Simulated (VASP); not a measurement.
Crystal: SnGeTe3.

```
CELL_PARAMETERS angstrom
4.26412 0.00000 0.00000
-2.13206 3.69283 0.00000
0.00000 0.00000 9.71300
ATOMIC_POSITIONS crystal
Sn 0.00000 0.00000 0.36930
Ge 0.33333 0.66667 0.98435
Te 0.33333 0.66667 0.54370
Te 0.66667 0.33333 0.17729
Te 0.00000 0.00000 0.83538
```

The cell was built by a generator and needn't be a form met in nature.

- Program: VASP 6.6.1
- Task: relaxation of cell and atoms
- Functional: PBE
- Potentials or basis: VASP PAW PBE potentials, release 64 (Sn_d, Ge_d, Te)
- Cutoff: 520 eV
- k mesh: 8 × 8 × 4
- Occupations: gaussian, width 0.1 eV
- Spin: no spin polarisation

At the start: pressure 0.0 GPa; volume 30.59 Å³/atom.

Q: Where does the relaxation end?

A: Over 28 steps the energy falls by 7.3 meV/atom and the volume is 31.02 Å³/atom (+1.4 %); space group P3m1 (No. 156, to 0.05 Å).

Step by step:
```
step  energy change (eV)  largest force (eV/Å)  pressure (GPa)  volume (Å³)
   1              0.0000                0.0647            0.04       152.95
   2             -0.0108                0.0626           -0.03       153.10
   3             -0.0258                0.2047           -0.29       153.44
   4             -0.0298                0.0779            0.38       151.59
   5             -0.0301                0.1064            0.18       151.99
   6             -0.0301                0.1021            0.27       151.93
   7             -0.0325                0.0675            0.10       152.88
   8             -0.0327                0.1024            0.03       153.31
   9             -0.0339                0.0651           -0.05       153.78
  10             -0.0347                0.0621           -0.18       154.63
  11             -0.0354                0.0338            0.02       154.27
  12             -0.0355                0.0317            0.00       154.24
  13             -0.0355                0.0268            0.03       154.18
  14             -0.0356                0.0210            0.02       154.23
  15             -0.0359                0.0158            0.01       154.37
  16             -0.0361                0.0559            0.01       154.65
  17             -0.0363                0.0442            0.01       154.74
  18             -0.0365                0.0226           -0.02       155.02
  19             -0.0366                0.0109            0.04       154.96
  20             -0.0366                0.0129            0.07       154.91
  21             -0.0366                0.0143            0.02       154.96
  22             -0.0366                0.0150            0.01       155.01
  23             -0.0367                0.0167            0.00       155.12
  24             -0.0367                0.0171            0.02       155.10
  25             -0.0367                0.0160            0.00       155.11
  26             -0.0367                0.0173           -0.01       155.10
  27             -0.0367                0.0131            0.01       155.11
  28             -0.0367                0.0069            0.02       155.12
```

Final structure:
```yaml
crystal:
  lattice:
    - [4.16964, 0.00000, 0.00000]
    - [-2.08482, 3.61102, 0.00000]
    - [0.00000, 0.00000, 10.30260]
  atoms:
    - { symbol: Sn, position: [0.00000, 0.00000, 0.36703] }
    - { symbol: Ge, position: [0.33333, 0.66667, 0.98421] }
    - { symbol: Te, position: [0.33333, 0.66667, 0.53664] }
    - { symbol: Te, position: [0.66667, 0.33333, 0.18302] }
    - { symbol: Te, position: [0.00000, 0.00000, 0.83911] }
```

Caveat: this functional lacks dispersion, which binds the layers, so the pressure and a relaxed spacing across them are unreliable.

The PBE cell relaxation behind this (5 atoms in its input) took 7.5 min (wall time) on 4 MPI ranks of Intel Xeon Platinum 8488C (Sapphire Rapids). The command was `mpirun -np 4 vasp_std > vasp.out`. The host was shared with other jobs, which can slow a run.
